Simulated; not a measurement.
Input

```yaml
crystal:
  lattice:
    - [0.0, 2.4725243958, 2.4725243958]
    - [2.4725243958, 0.0, 2.4725243958]
    - [2.4725243958, 2.4725243958, 0.0]
  atoms:
    - { symbol: Fe, position: [0.0, 0.0, 0.0], spin: 2.16 }
    - { symbol: Fe, position: [0.5, 0.5, 0.5], spin: -2.16 }
hamiltonian:
  xc: blyp
  pseudopotentials:
    kind: paw
    paw:
      Fe: "pseudopotentials/Fe.paw"
basis:
  ecutwfc: 420
  fft_grid_basis: typed
kpoints:
  mp_grid: { grid: [13, 13, 13], shift: [0, 0, 0] }
magnetization:
  spin_polarized: true
scf:
  occupations: { method: fermi_dirac, width: 0.05 }
  lower_state_search: "off"
output:
  stress: true
```

and its output:

```
Engine: dft, aarch64-unknown-linux-gnu
Pseudopotentials: kind: paw
Pseudopotential: Fe, paw, valence charge 16, recommended cutoff 420 eV (normal) 
Functional definition: BLYP
  parameter beta = 0.0042
  parameter a = 0.04918
  parameter b = 0.132
  parameter c = 0.2533
  parameter d = 0.349
  exchange = b88_x(beta = beta)
  correlation = lyp_c(a = a, b = b, c = c, d = d)
Crystal: 2 atoms, lattice volume = 30.231 Å³
Basis set: ecut = 420 eV, 609 PW (Γ), exchange–correlation on 48×48×48 points (8 copies of the dense FFT grid, shifted against one another)
Bands: 23, of which v1, the nominal top of the filled ones, is band 16 counted from 1 (15 counted from 0)
Symmetry: 48 space group operations
Space group: Fm-3m (ITA 225), of the structure as read, at distance tolerance 3.1e-5 Å
Magnetic group: BNS 225.121 (UNI 1623), of the structure as read, at distance tolerance 3.1e-5 Å
k-points: 84 of 2197
Non-local potential: Fe, projectors of the file, l = 0: 3, l = 1: 2, l = 2: 3, l = 3: 1
PAW form: soft (Blöchl's): semilocal exchange-correlation on the pseudo side does not see the compensation charge
PAW frozen core: Fe, regenerated for the run's functional, and the local potential with it (the file was generated under x = pbe(κ = 0.804, μ = 0.2195149727645171), c = pbe(β = 0.06672455060314922))
PAW one-centre angular grid: Fe, 590 points (default); XC on 64 Gauss nodes
Initial density: superposition of atomic densities (chi_scale 0.1, normalization cell)
Starting moments: Σ|m| = 4.32 μB on 2 of 2 sites
Starting magnetic order: antiferromagnet; a translation exchanges its spin sublattices: spin-degenerate at every k-point
Initial wavefunctions: pseudopotential atomic-orbital guess
Functional: x = b88, c = lyp
iter 1 solved again at ethr=5.97e-4 eV; its pass at ethr=3.10e-3 eV (dr2=1.91e-1 eV) is discarded
SCF iter   1: F=—  HF=-8974.172982 eV  |F-HF|=—  |Δ(HF+E_count)|=         —  Δρ=2.34e-2 (↑2.34e-2 ↓2.34e-2)  dr2=1.91e-1  dr2_m=8.54e-2  M=0.000 μB ∫|m|=4.220 μB  β_m=1.00  ethr=5.97e-4  ⟨swp⟩=1.0  Hψ=9905  notcnv=0
spin=Collinear: Kerker preconditioning applied to the charge; magnetization (m = ρ↑ − ρ↓) channel mixes plain (no charge-response kernel on spin).
SCF iter   2: F=—  HF=-8974.253900 eV  |F-HF|=—  |Δ(HF+E_count)|=   8.09e-2  Δρ=1.85e-2 (↑1.85e-2 ↓1.85e-2)  dr2=8.41e-2  dr2_m=3.53e-2  M=0.000 μB ∫|m|=4.473 μB  β_m=1.00  ethr=5.97e-4  ⟨swp⟩=2.2  Hψ=3198  notcnv=0
SCF iter   3: F=—  HF=-8974.280258 eV  |F-HF|=—  |Δ(HF+E_count)|=   2.64e-2  Δρ=1.41e-2 (↑1.41e-2 ↓1.41e-2)  dr2=5.77e-2  dr2_m=1.22e-2  M=0.000 μB ∫|m|=4.605 μB  β_m=1.00  ethr=2.63e-4  ⟨swp⟩=2.0  Hψ=2539  notcnv=0
SCF iter   4: F=—  HF=-8974.326941 eV  |F-HF|=—  |Δ(HF+E_count)|=   4.67e-2  Δρ=6.52e-3 (↑6.52e-3 ↓6.52e-3)  dr2=3.05e-3  dr2_m=9.97e-3  M=0.000 μB ∫|m|=4.711 μB  β_m=1.00  ethr=1.80e-4  ⟨swp⟩=3.0  Hψ=3756  notcnv=0
SCF iter   5: F=—  HF=-8974.361414 eV  |F-HF|=—  |Δ(HF+E_count)|=   3.45e-2  Δρ=3.98e-3 (↑3.98e-3 ↓3.98e-3)  dr2=1.14e-3  dr2_m=3.70e-3  M=0.000 μB ∫|m|=4.777 μB  β_m=1.00  ethr=9.55e-6  ⟨swp⟩=2.7  Hψ=3147  notcnv=0  defer=2
SCF iter   6: F=—  HF=-8974.389212 eV  |F-HF|=—  |Δ(HF+E_count)|=   2.78e-2  Δρ=2.55e-3 (↑2.55e-3 ↓2.55e-3)  dr2=5.86e-5  dr2_m=1.78e-3  M=0.000 μB ∫|m|=4.823 μB  β_m=1.00  ethr=3.55e-6  ⟨swp⟩=2.0  Hψ=3460  notcnv=0  defer=2
SCF iter   7: F=—  HF=-8974.409497 eV  |F-HF|=—  |Δ(HF+E_count)|=   2.03e-2  Δρ=2.01e-3 (↑2.01e-3 ↓2.01e-3)  dr2=6.32e-5  dr2_m=1.04e-3  M=0.000 μB ∫|m|=4.858 μB  β_m=0.30  ethr=1.83e-7  ⟨swp⟩=2.0  Hψ=3465  notcnv=0  defer=2
Mixer restart at iter 7: flushing history
spin-set hold released at iteration 7 (site moments contracting): the magnetisation degrees of freedom join the quasi-Newton model from the next iteration; the mixer history was flushed
SCF iter   8: F=—  HF=-8974.425709 eV  |F-HF|=—  |Δ(HF+E_count)|=   1.62e-2  Δρ=2.76e-3 (↑2.76e-3 ↓2.76e-3)  dr2=1.01e-4  dr2_m=1.97e-3  M=0.000 μB ∫|m|=4.882 μB  β_m=0.51  ethr=1.83e-7  ⟨swp⟩=2.0  Hψ=3452  notcnv=0  defer=2
SCF iter   9: F=—  HF=-8974.446725 eV  |F-HF|=—  |Δ(HF+E_count)|=   2.10e-2  Δρ=2.67e-3 (↑2.67e-3 ↓2.67e-3)  dr2=1.38e-4  dr2_m=1.85e-3  M=0.000 μB ∫|m|=4.962 μB  β_m=0.82  ethr=1.83e-7  ⟨swp⟩=2.6  Hψ=4061  notcnv=0  defer=2
SCF iter  10: F=—  HF=-8974.448047 eV  |F-HF|=—  |Δ(HF+E_count)|=   1.32e-3  Δρ=6.89e-4 (↑6.89e-4 ↓6.89e-4)  dr2=2.95e-4  dr2_m=1.38e-5  M=0.000 μB ∫|m|=5.007 μB  β_m=0.63  ethr=1.83e-7  ⟨swp⟩=2.0  Hψ=3460  notcnv=0  defer=2
SCF iter  11: F=—  HF=-8974.447992 eV  |F-HF|=—  |Δ(HF+E_count)|=   5.51e-5  Δρ=2.84e-4 (↑2.84e-4 ↓2.84e-4)  dr2=5.47e-5  dr2_m=3.29e-6  M=0.000 μB ∫|m|=5.009 μB  β_m=0.53  ethr=1.83e-7  ⟨swp⟩=2.0  Hψ=3545  notcnv=0  defer=2
SCF iter  12: F=—  HF=-8974.447981 eV  |F-HF|=—  |Δ(HF+E_count)|=   1.15e-5  Δρ=1.17e-4 (↑1.17e-4 ↓1.17e-4)  dr2=7.95e-6  dr2_m=1.08e-6  M=0.000 μB ∫|m|=5.010 μB  β_m=0.76  ethr=1.71e-7  ⟨swp⟩=2.2  Hψ=2509  notcnv=0  defer=2
SCF iter  13: F=—  HF=-8974.447981 eV  |F-HF|=—  |Δ(HF+E_count)|=   7.92e-8  Δρ=3.19e-5 (↑3.19e-5 ↓3.19e-5)  dr2=6.58e-7  dr2_m=6.83e-8  M=0.000 μB ∫|m|=5.010 μB  β_m=0.88  ethr=2.48e-8  ⟨swp⟩=2.1  Hψ=2527  notcnv=0  defer=2
iter 14 met the thresholds in force, and the SCF goes on: an eigenvalue changes by 0.66 meV, over its tolerance of 0.50 meV (output.eigenvalues, Limitations)
SCF iter  14: F=-8974.447981 eV  HF=-8974.447981 eV  |F-HF|=2.48e-8  |Δ(HF+E_count)|=   5.07e-9  Δρ=5.44e-6 (↑5.44e-6 ↓5.44e-6)  dr2=2.61e-8  dr2_m=8.82e-10  M=0.000 μB ∫|m|=5.010 μB  β_m=0.86  ethr=3.13e-10  ⟨swp⟩=2.6  Hψ=6461  notcnv=0
SCF iter  15: F=-8974.447981 eV  HF=-8974.447981 eV  |F-HF|=2.09e-10  |Δ(HF+E_count)|=   2.31e-9  Δρ=7.98e-7 (↑7.98e-7 ↓7.98e-7)  dr2=4.82e-10  dr2_m=3.39e-12  M=0.000 μB ∫|m|=5.010 μB  ethr=8.16e-11  ⟨swp⟩=2.0  Hψ=5634  notcnv=0
SCF 1 converged in 15 iterations: F = -8974.447981 eV  dr2 = 4.82e-10
SCF converged after 15 iterations
an eigenvalue changed by more than its tolerance at an iteration that met the thresholds in force, so the SCF went on 1 time: the last check found none over its tolerance
Magnetization: 0.0000 μB (16.0000 up, 16.0000 down)
Absolute magnetization: 5.0103 μB (∫|ρ↑−ρ↓|, with the PAW one-centre terms)
Spin contamination: 2.1385 ħ² per cell (⟨S²⟩ above its minimum at these occupations)
Per-site moments (μB) at R_I (Å): [(2.3766254412332377, 1.0199163132675), (-2.3766254412332377, 1.0199163132675)]
Free energy (F): -8974.447981 eV
Harris-Foulkes:  -8974.447981 eV  (|F-HF|=2.09e-10)
Internal energy: -8974.415593 eV  (E = F + TS)
E sigma→0 (E₀):  -8974.431787 eV
Entropy (-TS):   -0.032388 eV (-16.194 meV/atom)
Fermi energy:    13.957160 eV
--- Per-component energies (eV) ---
  E_band       = -580.704222
  E_kinetic    = 694.568487
  E_local      = -4968.270510  (includes V_loc(G=0)·N_el)
  E_nonlocal   = 439.844718
  E_hartree    = 2074.157637
  E_xc         = -228.730221
  E_vxc        = -293.442894  (∫ρ·V_xc dr)
  E_paw        = -2755.854516  (= ΣΔE_a)
  E_vpaw       = -601.720174  (= ΣTr[D̂ρ^β])
  E_aug_tail   = 0.001684  (compensation charges beyond the density's cutoff)
  E_ewald      = -4230.152770
  E_core_change = 0.019898  (= ΣΔE_core)
  E_smearing   = -0.032388  (= −TS)
  E_closure    = 0.000000  (closes the sum)
  Σ components = -8974.447981   (vs F -8974.447981, Δ=0.00e0)
--- Stress (GPa, compression-positive) ---
       -5.534710       0.000000       0.000000
       -0.000000      -5.534710      -0.000000
       -0.000000       0.000000      -5.534710
  P = ⅓ Tr σ = -5.5347 GPa (-55.347 kbar)
```

Time and hardware: the BLYP equation of state behind this (2 atoms in its input) took 3.1 s on 2 threads (processor not recorded). The program was a development build.
